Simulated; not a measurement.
Method: DFT PBE, scalar-relativistic, plane waves, PAW. All cells share a 420 eV cutoff and Γ-centred k meshes spaced at most about 0.3 Å⁻¹ (about 0.25 or finer for metals, 2π included). No spin polarisation.

All energies are static (0 K, no zero-point motion).

Two relaxed structures of HfGa2SeS2:

A.

```cif
data_structure
_symmetry_space_group_name_H-M 'P4/mmm'
_symmetry_Int_Tables_number 123
_cell_length_a 5.4688
_cell_length_b 5.4688
_cell_length_c 4.9910
_cell_angle_alpha 90.000
_cell_angle_beta 90.000
_cell_angle_gamma 90.000
_cell_volume 149.27
loop_
_atom_site_label
_atom_site_type_symbol
_atom_site_symmetry_multiplicity
_atom_site_Wyckoff_symbol
_atom_site_fract_x
_atom_site_fract_y
_atom_site_fract_z
_atom_site_occupancy
Hf1 Hf 1 b 0.00000 0.00000 0.50000 1
Ga1 Ga 2 f 0.00000 0.50000 0.00000 1
Se1 Se 1 a 0.00000 0.00000 0.00000 1
S1 S 2 h 0.50000 0.50000 0.29217 1
```

B.

```cif
data_structure
_symmetry_space_group_name_H-M 'P4/mmm'
_symmetry_Int_Tables_number 123
_cell_length_a 4.9510
_cell_length_b 4.9510
_cell_length_c 5.6491
_cell_angle_alpha 90.000
_cell_angle_beta 90.000
_cell_angle_gamma 90.000
_cell_volume 138.47
loop_
_atom_site_label
_atom_site_type_symbol
_atom_site_symmetry_multiplicity
_atom_site_Wyckoff_symbol
_atom_site_fract_x
_atom_site_fract_y
_atom_site_fract_z
_atom_site_occupancy
Hf1 Hf 1 a 0.00000 0.00000 0.00000 1
Ga1 Ga 1 b 0.00000 0.00000 0.50000 1
Ga2 Ga 1 c 0.50000 0.50000 0.00000 1
Se1 Se 1 d 0.50000 0.50000 0.50000 1
S1 S 2 e 0.00000 0.50000 0.50000 1
```

Problem. Which is lower in energy, and by how much?

Solution. A is lower, by 152 meV/atom. A has space group P4/mmm (No. 123), 24.9 Å³/atom and no gap on its mesh; B has space group P4/mmm (No. 123), 23.1 Å³/atom and no gap. Counting S or Se atoms around Ga and Hf (for each partner element, those within 1.25 times its shortest distance or 1.15 times the sum of covalent radii, where it is the nearest in units of that sum or under 1.3; the shortest distance is added where it is long for a bond; a slash parts the counts of unlike sites), A has Hf 2, Ga 2 and B has Hf 8 from 3.8 Å, Ga 2/4. A holds S–S pairs (shortest 2.07 Å); in B the shortest S–S distance is 3.50 Å. The lower one is the more open, so pressure narrows the difference. Even the lower one lies +0.37 eV/atom against the reference forms of the elements (uncorrected), so neither is stable at this level. Both come from invented guesses. The lowest form computed isn't among them: it has space group P-6m2 (No. 187), 28.0 Å³/atom and lies 0.60 eV/atom below the best shown.

These runs have no spin–orbit coupling, which can matter for Hf. Cells relaxed within their symmetry can be saddle points. Some structure types and database cells were kept out of the candidates from the start, so a known form may be missing.
